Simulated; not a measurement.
rocksalt-structured ZrS

Computed with an electronic-structure code (plane waves, PAW, 420 eV cutoff): PBE, scalar-relativistic, no spin polarisation, 12×12×12 k-mesh, Gaussian smearing of 0.05 eV. The datasets are the program's generated set soft_2.

```cif
data_structure
_symmetry_space_group_name_H-M 'P 1'
_symmetry_Int_Tables_number 1
_cell_length_a 3.6959
_cell_length_b 3.6959
_cell_length_c 3.6959
_cell_angle_alpha 60.000
_cell_angle_beta 60.000
_cell_angle_gamma 60.000
_cell_volume 35.70
loop_
_atom_site_label
_atom_site_type_symbol
_atom_site_fract_x
_atom_site_fract_y
_atom_site_fract_z
_atom_site_occupancy
Zr1 Zr 0.50000 0.50000 0.50000 1
S1 S 0.00000 0.00000 0.00000 1
```

The compound is reported in the structure type of the start.

The geometry was relaxed with PBE and stays fixed; the gap of the first row includes a band path, the others are on their meshes. A negative pressure means that the level wants a smaller cell.

```tsv
level	k-mesh	gap (eV)	P (GPa)	rough cost (core-min)
PBE	12×12×12	metal	0.0	–
r²SCAN	12×12×12, 500 eV	metal	-0.3	0.14
PBEsol	12×12×12	metal	-4.9	0.06
PBE with spin–orbit coupling	12×12×12	metal	0.0	0.4
```

**Question.** What do the gap and the pressure become under LDA (12×12×12)?

**Answer.** Gap zero (metallic), pressure -7.6 GPa; cost roughly 4 core-seconds.

**Why the levels differ.**

To first order a pressure P at this geometry moves the equilibrium volume by ΔV/V ≈ P/B0, with B0 = 134 GPa from PBE's equation of state: PBEsol −4.92/133.7 = −3.7 %, about 17.2 Å³/atom; LDA −7.60/133.7 = −5.7 %, about 16.8 Å³/atom (from 17.85). These are estimates, not relaxations.

The pressures rise from LDA over PBEsol to PBE. The gradient terms favour an uneven density and so weaken the binding; PBEsol's are smaller than PBE's, and LDA has none.

Pressures are a third of the stress tensor's trace; costs are rough, on shared cores (Arm Neoverse V1).

Rocksalt ZrS is metallic at every level, as its electron count suggests. Formally divalent Zr keeps two d electrons, which in an octahedral sulfide field enter the t2g-derived bands above the mainly S 3p valence states. These bands are broadened by Zr–Zr overlap across shared octahedral edges and by mixing with sulfur, and two electrons fill them only partly. The metallicity therefore follows from band filling rather than from a small gap that a functional might have closed.

The choice of functional shows up in the equilibrium volume instead. r²SCAN nearly reproduces the PBE volume, while PBEsol and LDA favour a denser crystal. Spin–orbit coupling leaves the pressure unchanged at the printed precision, probably because it is weak for a 4d metal compared with the d-band width and mostly rearranges states within the partly filled manifold. Rocksalt zirconium sulfide readily accommodates metal vacancies, which alter both band filling and volume, so a measured lattice constant would rank these functionals only if the sample's composition were known.
